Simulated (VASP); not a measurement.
# GeSb2Te4 (I4/mmm) in VASP: further runs

One crystal, GeSb2Te4, is run at these levels: PBE; tasks: relaxation of cell and atoms.

All numbers are computed with VASP 6.6.1; they aren't measurements. Logs are shortened: lines on timing, memory, paths and dates and some standing lists are left out, and cuts for length are marked.

## Step 1: The crystal as given

It takes space group I4/mmm (No. 139, tetragonal). Conventional cell: a = 5.762 Å, b = 5.762 Å, c = 12.427 Å, α = 90.00°, β = 90.00°, γ = 90.00°. Ge (site symmetry 4/mmm) has 6 Te at 2.88 to 2.91 Å as nearest neighbours. Sb (site symmetry -4m2) has 6 Te at 2.89 to 3.11 Å as nearest neighbours. Te (site symmetry 4mm) is surrounded by 4 Sb at 2.89 Å and 1 Ge at 2.91 Å. Te (site symmetry mmm) has 2 Ge at 2.88 Å and 2 Sb at 3.11 Å as nearest neighbours.

The cell was built by a generator and needn't be a form met in nature.

## Step 2: Relaxation of cell and atoms, PBE

The input, INCAR:

```
ALGO = Fast
EDIFF = 1E-4
EDIFFG = -0.08
ENCUT = 520
GGA = PE
IBRION = 2
ISIF = 3
ISMEAR = 0
KPAR = 4
LASPH = True
LCHARG = False
LREAL = False
LWAVE = False
NELM = 60
NSW = 24
PREC = Normal
SIGMA = 0.15
```

The input, KPOINTS:

```
k-points
0
Gamma
  4 4 4
```

The input, POSCAR:

```
GeSb2Te4
1.0
   -2.8809602100      2.8809602100      6.2136087600
    2.8809602100     -2.8809602100      6.2136087600
    2.8809602100      2.8809602100     -6.2136087600
Ge Sb Te
1 2 4
Direct
    0.0000000000      0.0000000000      0.0000000000
    0.2500000000      0.7500000000      0.5000000000
    0.7500000000      0.2500000000      0.5000000000
    0.7657889700      0.7657889700      0.0000000000
    0.2342110300      0.2342110300      0.0000000000
    0.0000000000      0.5000000000      0.5000000000
    0.5000000000      0.0000000000      0.5000000000
```

Potentials or basis: VASP PAW PBE potentials, release 64 (Ge_d, Sb, Te).

Command:

```
$ cat potpaw_PBE.64/Ge_d/POTCAR potpaw_PBE.64/Sb/POTCAR potpaw_PBE.64/Te/POTCAR > POTCAR
$ mpirun -np 4 vasp_std > vasp.out
```

OUTCAR:

```text
EDIFF = 1E-4
   EDIFFG = -0.08
   ENCUT = 520
   GGA = PE
   IBRION = 2
   ISIF = 3
   ISMEAR = 0
   LASPH = True
   LREAL = False
   NELM = 60
   NSW = 24
   PREC = Normal

 ion  position               nearest neighbor table
   1  0.000  0.000  0.000-   6 2.88   7 2.88   6 2.88   7 2.88   4 2.91   5 2.91
   2  0.250  0.750  0.500-   4 2.89   5 2.89   4 2.89   5 2.89   6 3.11   7 3.11
   3  0.750  0.250  0.500-   4 2.89   5 2.89   4 2.89   5 2.89   6 3.11   7 3.11
   4  0.766  0.766  0.000-   2 2.89   3 2.89   3 2.89   2 2.89   1 2.91
   5  0.234  0.234  0.000-   3 2.89   2 2.89   2 2.89   3 2.89   1 2.91
   6  0.000  0.500  0.500-   1 2.88   1 2.88   3 3.11   2 3.11
   7  0.500  0.000  0.500-   1 2.88   1 2.88   3 3.11   2 3.11

  LATTYP: Found a body centered tetragonal cell.
 ALAT       =     5.7619204200
 C/A-ratio  =     2.1567839564

  Lattice vectors:

 A1 = (  -2.8809602100,   2.8809602100,   6.2136087600)
 A2 = (   2.8809602100,  -2.8809602100,   6.2136087600)
 A3 = (   2.8809602100,   2.8809602100,  -6.2136087600)

Analysis of symmetry for initial positions (statically):
=====================================================================
 Subroutine PRICEL returns:
 Original cell was already a primitive cell.

 Routine SETGRP: Setting up the symmetry group for a
 body centered tetragonal supercell.

 Subroutine GETGRP returns: Found 16 space group operations
 (whereof 16 operations were pure point group operations)
 out of a pool of 16 trial point group operations.

The static configuration has the point symmetry D_4h.

Analysis of symmetry for dynamics (positions and initial velocities):
=====================================================================
 Subroutine PRICEL returns:
 Original cell was already a primitive cell.

 Routine SETGRP: Setting up the symmetry group for a
 body centered tetragonal supercell.

 Subroutine GETGRP returns: Found 16 space group operations
 (whereof 16 operations were pure point group operations)
 out of a pool of 16 trial point group operations.

The dynamic configuration has the point symmetry D_4h.

 Subroutine INISYM returns: Found 16 space group operations
 (whereof 16 operations are pure point group operations),
 and found     1 'primitive' translations

----------------------------------------------------------------------------------------

                                     Primitive cell

  volume of cell :     206.2901

  direct lattice vectors                    reciprocal lattice vectors
    -2.880960210  2.880960210  6.213608760     0.000000000  0.173553247  0.080468536
     2.880960210 -2.880960210  6.213608760     0.173553247  0.000000000  0.080468536
     2.880960210  2.880960210 -6.213608760     0.173553247  0.173553247  0.000000000

  length of vectors
     7.430262262  7.430262262  7.430262262     0.191300588  0.191300588  0.245441356

  position of ions in fractional coordinates (direct lattice)
     0.000000000  0.000000000  0.000000000
     0.250000000  0.750000000  0.500000000
     0.750000000  0.250000000  0.500000000
     0.765788970  0.765788970  0.000000000
     0.234211030  0.234211030  0.000000000
     0.000000000  0.500000000  0.500000000
     0.500000000  0.000000000  0.500000000

  ion indices of the primitive-cell ions
   primitive index   ion index
                 1           1
                 2           2
                 3           3
                 4           4
                 5           5
                 6           6
                 7           7

----------------------------------------------------------------------------------------

 KPOINTS: k-points

Automatic generation of k-mesh.
 Grid dimensions read from file:
 generate k-points for:    4    4    4

 Generating k-lattice:

  Cartesian coordinates                     Fractional coordinates (reciprocal lattice)
     0.000000000  0.043388312  0.020117134     0.250000000  0.000000000  0.000000000
     0.043388312  0.000000000  0.020117134     0.000000000  0.250000000  0.000000000
     0.043388312  0.043388312  0.000000000     0.000000000  0.000000000  0.250000000

  Length of vectors
     0.047825147  0.047825147  0.061360339

  Shift w.r.t. Gamma in fractional coordinates (k-lattice)
     0.000000000  0.000000000  0.000000000

 Subroutine IBZKPT returns following result:
 ===========================================

 Found     13 irreducible k-points:

 Following reciprocal coordinates:
            Coordinates               Weight
  0.000000  0.000000  0.000000      1.000000
  0.250000  0.000000 -0.000000      8.000000
  0.500000  0.000000 -0.000000      4.000000
  0.250000  0.250000 -0.000000      8.000000
  0.500000  0.250000 -0.000000     16.000000
 -0.250000  0.250000  0.000000      4.000000
  0.500000  0.500000 -0.000000      2.000000
  0.250000  0.250000  0.250000      2.000000
 -0.250000  0.250000  0.250000      4.000000
  0.500000  0.500000  0.250000      4.000000
 -0.250000  0.500000  0.250000      8.000000
 -0.250000 -0.250000  0.250000      2.000000
  0.500000  0.500000  0.500000      1.000000
   k-points           NKPTS =     13   k-points in BZ     NKDIM =     13   number of bands    NBANDS=     28
   number of dos      NEDOS =    301   number of ions     NIONS =      7
   total plane-waves  NPLWV =  74088
   dimension x,y,z NGX =    42 NGY =   42 NGZ =   42
   dimension x,y,z NGXF=    84 NGYF=   84 NGZF=   84
   ions per type =               1   2   4
   NGX,Y,Z   is equivalent  to a cutoff of   9.40,  9.40,  9.40 a.u.
   NGXF,Y,Z  is equivalent  to a cutoff of  18.79, 18.79, 18.79 a.u.
 SYSTEM =  unknown system
   PREC   = normal    normal or accurate (medium, high low for compatibility)
   ISTART =      0    job   : 0-new  1-cont  2-samecut
   ICHARG =      2    charge: 1-file 2-atom 10-const
   ISPIN  =      1    spin polarized calculation?
   LNONCOLLINEAR =      F non collinear calculations
   LSORBIT =      F    spin-orbit coupling
   LASPH  =      T    aspherical Exc in radial PAW
   ENCUT  =  520.0 eV  38.22 Ry    6.18 a.u.  13.82 13.82 13.82*2*pi/ulx,y,z
   NELM   =     60;   NELMIN=  2; NELMDL= -5     # of ELM steps
   EDIFF  = 0.1E-03   stopping-criterion for ELM
   LREAL  =      F    real-space projection
   EDIFFG = -.8E-01   stopping-criterion for IOM
   NSW    =     24    number of steps for IOM
   IBRION =      2    ionic relax: 0-MD 1-quasi-New 2-CG
   NFREE  =      1    steps in history (QN), initial steepest desc. (CG)
   ISIF   =      3    stress and relaxation
   ISYM   =      2    0-nonsym 1-usesym 2-fastsym
   POTIM  = 0.5000    time-step for ionic-motion
   TEBEG  =    0.0;   TEEND  =   0.0 temperature during run
   PSTRESS=    0.0 pullay stress
   NELECT =      48.0000    total number of electrons
   NUPDOWN=      -1.0000    fix difference up-down
   EMIN   =  10.00;   EMAX   =-10.00  energy-range for DOS
   EFERMI =   0.00;   METHOD = LEGACY
   ISMEAR =     0;   SIGMA  =   0.15  broadening in eV -4-tet -1-fermi 0-gaus
   EFERMI_NEDOS =   21; number of points for ismear=-14 and -15
   IALGO  =     68    algorithm
   IMIX   =      4    mixing-type and parameters
     AMIX     =   0.40;   BMIX     =  1.00
     AMIX_MAG =   1.60;   BMIX_MAG =  1.00
  volume/ion in A,a.u.               =      29.47       198.87
  Fermi-wavevector in a.u.,A,eV,Ry     =   1.006922  1.902806 13.794833  1.013892
  Thomas-Fermi vector in A             =   2.139695
   LORBIT       =      0    0 simple, 1 ext, 2 COOP (PROOUT), +10 PAW based schemes
   GGA     = PE    functional components
   LHFCALC =     F    Hartree Fock is set to
   AEXX    =    0.0000 exact exchange contribution
   IVDW    =     0    specifies the selected vdW correction
   LEPSILON=     F    determine dielectric tensor
   LRPA    =     F    only Hartree local field effects (RPA)
 conjugate gradient relaxation of ions
 non-spin polarized calculation
 RMM-DIIS sequential band-by-band and
 Gauss-broadening in eV      SIGMA  =   0.15
  energy-cutoff  :      520.00
  volume of cell :      206.29
 maximum number of plane-waves:      5599
   NGX = 27   NGY = 27   NGZ = 27

--------------------------------------- Ionic step        1  -------------------------------------------

 number of electron      47.9999998 magnetization

 Free energy of the ion-electron system (eV)
  ---------------------------------------------------
  ext. energy  EPLUGINS =         0.00000000
  ---------------------------------------------------
  free energy    TOTEN  =       -24.54267081 eV

  energy without entropy =      -24.49574066  energy(sigma->0) =      -24.51920573

------------------------ aborting loop because EDIFF is reached ----------------------------------------

  FORCE on cell =-STRESS in cart. coord.  units (eV):
  Direction    XX          YY          ZZ          XY          YZ          ZX
  --------------------------------------------------------------------------------------
  -------------------------------------------------------------------------------------
  Total       12.8018019     12.8018019      0.4135772      0.0000000      0.0000000     -0.0000000
  in kB       99.4267557     99.4267557      3.2120979      0.0000000      0.0000000     -0.0000000
  external PRESSURE =      67.3552031 kB  Pullay stress =       0.0000000 kB
[... 26 lines left out ...]
  energy  without entropy=      -24.4957406622  energy(sigma->0) =      -24.51920573

--------------------------------------- Ionic step        2  -------------------------------------------

 number of electron      47.9999982 magnetization

 E-fermi :   4.4868     XC(G=0):  -8.7669

 val. band max:        4.4604060314   @ k =  -0.2500   0.2500   0.0000
 cond. band min:       4.6050686205   @ k =  -0.2500   0.2500   0.0000
 fundamental gap:      0.1446625890
 Fermi energy:         4.4868063480

 k-point     1 :       0.0000    0.0000    0.0000
  band No.  band energies     occupation
      1     -20.1252      2.00000
      2     -20.1207      2.00000
      3     -20.1138      2.00000
      4     -20.1112      2.00000
      5     -20.1112      2.00000
      6      -7.8610      2.00000
[... 635 lines left out ...]
  energy  without entropy=      -25.1973268277  energy(sigma->0) =      -25.22249233

--------------------------------------- Ionic step        8  -------------------------------------------

 number of electron      48.0000023 magnetization

 Free energy of the ion-electron system (eV)
  ---------------------------------------------------
  ext. energy  EPLUGINS =         0.00000000
  ---------------------------------------------------
  free energy    TOTEN  =       -25.26778396 eV

  energy without entropy =      -25.21897441  energy(sigma->0) =      -25.24337918

 E-fermi :   5.2079     XC(G=0):  -9.0644

 val. band max:        5.1795847628   @ k =  -0.2500   0.2500   0.0000
 cond. band min:       5.2926216272   @ k =  -0.2500   0.2500   0.0000
 fundamental gap:      0.1130368644
 Fermi energy:         5.2078823659

 k-point     1 :       0.0000    0.0000    0.0000
  band No.  band energies     occupation
      1     -19.4474      2.00000
      2     -19.4428      2.00000
      3     -19.4408      2.00000
      4     -19.4389      2.00000
      5     -19.4389      2.00000
      6      -7.5444      2.00000
[... 426 lines left out ...]
  FREE ENERGIE OF THE ION-ELECTRON SYSTEM (eV)
  ---------------------------------------------------
  free  energy   TOTEN  =       -25.2677839567 eV

  energy  without entropy=      -25.2189744119  energy(sigma->0) =      -25.24337918

 reached required accuracy - stopping structural energy minimisation
```

Wall time 94 s (4 MPI ranks of Intel Xeon 6975P-C (Granite Rapids), shared host); peak memory 0.31 GiB.

Results:

- Free energy: -25.2678 eV
- Relaxed volume: 32.75 Å³/atom
- Relaxed cell: a = 7.486 Å, b = 7.486 Å, c = 7.486 Å, α = 131.68°, β = 131.68°, γ = 70.73°
- Space group after relaxing (to 0.05 Å): I4/mmm (No. 139)
- Energy gained by relaxing: 103.6 meV/atom
- Ionic steps: 8
- Pressure after relaxing: -0.2 GPa
- Largest force after relaxing: 0.053 eV/Å
- Band gap on the k mesh: none (metal or under the smearing width)

Forces on the atoms (eV/Å):
```
Ge   0.000  0.000  0.000
Sb   0.000  0.000  0.000
Sb   0.000  0.000  0.000
Te   0.000  0.000 -0.053
Te   0.000  0.000  0.053
Te   0.000  0.000  0.000
Te   0.000  0.000  0.000
```

Step by step:
| step | energy change (eV) | largest force (eV/Å) | pressure (GPa) | volume (Å³) |
| --- | --- | --- | --- | --- |
| 1 | 0.0000 | 0.0288 | 6.74 | 206.29 |
| 2 | -0.5591 | 0.3031 | -2.27 | 244.99 |
| 3 | -0.6771 | 0.2588 | -0.24 | 231.59 |
| 4 | -0.6770 | 0.2590 | -0.48 | 232.11 |
| 5 | -0.6895 | 0.3128 | 0.00 | 230.40 |
| 6 | -0.6924 | 0.3512 | 0.17 | 229.27 |
| 7 | -0.7050 | 0.2656 | 0.10 | 229.26 |
| 8 | -0.7251 | 0.0530 | -0.16 | 229.22 |

Final structure:
```cif
data_structure
_symmetry_space_group_name_H-M 'P 1'
_symmetry_Int_Tables_number 1
_cell_length_a 7.4862
_cell_length_b 7.4862
_cell_length_c 7.4862
_cell_angle_alpha 131.683
_cell_angle_beta 131.683
_cell_angle_gamma 70.730
_cell_volume 229.22
loop_
_atom_site_label
_atom_site_type_symbol
_atom_site_fract_x
_atom_site_fract_y
_atom_site_fract_z
_atom_site_occupancy
Ge1 Ge 0.00000 0.00000 0.00000 1
Sb1 Sb 0.25000 0.75000 0.50000 1
Sb2 Sb 0.75000 0.25000 0.50000 1
Te1 Te 0.75728 0.75728 0.00000 1
Te2 Te 0.24272 0.24272 0.00000 1
Te3 Te 0.00000 0.50000 0.50000 1
Te4 Te 0.50000 0.00000 0.50000 1
```

Levels at points of the mesh, in eV from the Fermi level:
| k point | band 20 | band 21 | band 22 | band 23 | band 24 | band 25 | band 26 | band 27 | band 28 |
| --- | --- | --- | --- | --- | --- | --- | --- | --- | --- |
| (0.00, 0.00, 0.00) | -1.44 | -0.64 | -0.27 | -0.27 | -0.18 | 0.25 | 2.81 | 2.87 | 3.52 |
| (0.50, 0.00, 0.00) | -1.79 | -0.89 | -0.69 | -0.57 | -0.30 | 0.43 | 0.94 | 1.65 | 2.24 |
| (0.50, 0.50, 0.00) | -0.88 | -0.68 | -0.56 | -0.42 | -0.30 | -0.26 | -0.19 | 0.14 | 0.84 |
| (0.50, 0.50, 0.50) | -2.77 | -2.19 | -0.61 | -0.47 | -0.47 | 1.53 | 3.01 | 3.01 | 3.19 |

Caveat: the k mesh is coarse (spacing up to 0.39 Å⁻¹), so the values aren't converged; the relaxation stopped at a loose force limit of 0.08 eV/Å, so its end isn't a converged minimum. The run has no spin-orbit coupling, so splittings on Sb, Te are missing.

## Step 3: Relaxation of cell and atoms, PBE

This run uses another cell than the first one, of 29.64 Å³/atom, 1.006 times its volume.

INCAR: that of step 2 with these lines changed.

```diff
@@ -8,3 +8,2 @@
 ISMEAR = 0
-KPAR = 4
 LASPH = True
```

The input, KPOINTS:

```
k-points
0
Gamma
  3 3 2
```

The input, POSCAR:

```
GeSb2Te4
1.0
    4.5751913500      0.0000000000      0.0000000000
    0.0000000000      4.5751913500      0.0000000000
    0.0000000000      0.0000000000      9.9105907600
Ge Sb Te
1 2 4
Direct
    0.5000000000      0.5000000000      0.0000000000
    0.5000000000      0.0000000000      0.2351009700
    0.0000000000      0.5000000000      0.7648990300
    0.5000000000      0.5000000000      0.5000000000
    0.0000000000      0.0000000000      0.5000000000
    0.5000000000      0.0000000000      0.8718764800
    0.0000000000      0.5000000000      0.1281235200
```

Potentials or basis: VASP PAW PBE potentials, release 64 (Ge_d, Sb, Te).

Command:

```
$ cat potpaw_PBE.64/Ge_d/POTCAR potpaw_PBE.64/Sb/POTCAR potpaw_PBE.64/Te/POTCAR > POTCAR
$ mpirun -np 4 vasp_std > vasp.out
```

It took 45 s on 4 MPI ranks of Intel Xeon 6975P-C (Granite Rapids), shared host; peak memory 0.15 GiB.

The run converged. Its results:

- Free energy: -24.1534 eV
- Relaxed volume: 29.92 Å³/atom
- Relaxed cell: a = 4.464 Å, b = 4.464 Å, c = 10.510 Å, α = 90.00°, β = 90.00°, γ = 90.00°
- Space group after relaxing (to 0.05 Å): P-4m2 (No. 115)
- Energy gained by relaxing: 167.4 meV/atom
- Ionic steps: 11
- Pressure after relaxing: -0.2 GPa
- Largest force after relaxing: 0.056 eV/Å
- Band gap on the k mesh: none (metal or under the smearing width)

Forces in eV/Å, atoms in the order of the input:
```
Ge   0.000  0.000  0.000
Sb   0.000  0.000  0.056
Sb   0.000  0.000 -0.056
Te   0.000  0.000  0.000
Te   0.000  0.000  0.000
Te   0.000  0.000 -0.030
Te   0.000  0.000  0.030
```

Stress tensor (GPa, compression positive):
```
-0.30  0.00  0.00
 0.00 -0.30  0.00
 0.00  0.00  0.10
```

The path:
| step | energy change (eV) | largest force (eV/Å) | pressure (GPa) | volume (Å³) |
| --- | --- | --- | --- | --- |
| 1 | 0.0000 | 1.9285 | 1.60 | 207.45 |
| 2 | -0.4244 | 1.3259 | -1.05 | 216.43 |
| 3 | -0.5897 | 0.9085 | -2.60 | 224.10 |
| 4 | -0.5212 | 0.3086 | -4.85 | 239.86 |
| 5 | -0.6277 | 0.6549 | -3.47 | 229.37 |
| 6 | -0.9061 | 0.4807 | -2.52 | 223.13 |
| 7 | -1.1086 | 0.2615 | -0.95 | 214.69 |
| 8 | -1.1220 | 0.2461 | -0.31 | 211.53 |
| 9 | -1.1491 | 0.1898 | 0.18 | 209.70 |
| 10 | -1.1670 | 0.0847 | 0.62 | 206.88 |
| 11 | -1.1716 | 0.0556 | -0.16 | 209.45 |

Final structure:
```yaml
crystal:
  lattice:
    - [4.46421, 0.00000, 0.00000]
    - [0.00000, 4.46421, 0.00000]
    - [0.00000, 0.00000, 10.50959]
  atoms:
    - { symbol: Ge, position: [0.50000, 0.50000, 0.00000] }
    - { symbol: Sb, position: [0.50000, 0.00000, 0.25774] }
    - { symbol: Sb, position: [0.00000, 0.50000, 0.74226] }
    - { symbol: Te, position: [0.50000, 0.50000, 0.50000] }
    - { symbol: Te, position: [0.00000, 0.00000, 0.50000] }
    - { symbol: Te, position: [0.50000, 0.00000, 0.82651] }
    - { symbol: Te, position: [0.00000, 0.50000, 0.17349] }
```

Levels at points of the mesh, in eV from the Fermi level:
| k point | band 20 | band 21 | band 22 | band 23 | band 24 | band 25 | band 26 | band 27 |
| --- | --- | --- | --- | --- | --- | --- | --- | --- |
| (0.00, 0.00, 0.00) | -1.96 | -1.14 | -0.99 | -0.18 | -0.06 | 0.40 | 0.40 | 1.18 |
| (0.00, 0.00, 0.50) | -2.72 | -1.08 | -0.88 | -0.77 | 0.01 | 0.01 | 0.68 | 1.40 |

Caveat: the k mesh is coarse (spacing up to 0.46 Å⁻¹), so the values aren't converged; the relaxation stopped at a loose force limit of 0.08 eV/Å, so its end isn't a converged minimum.
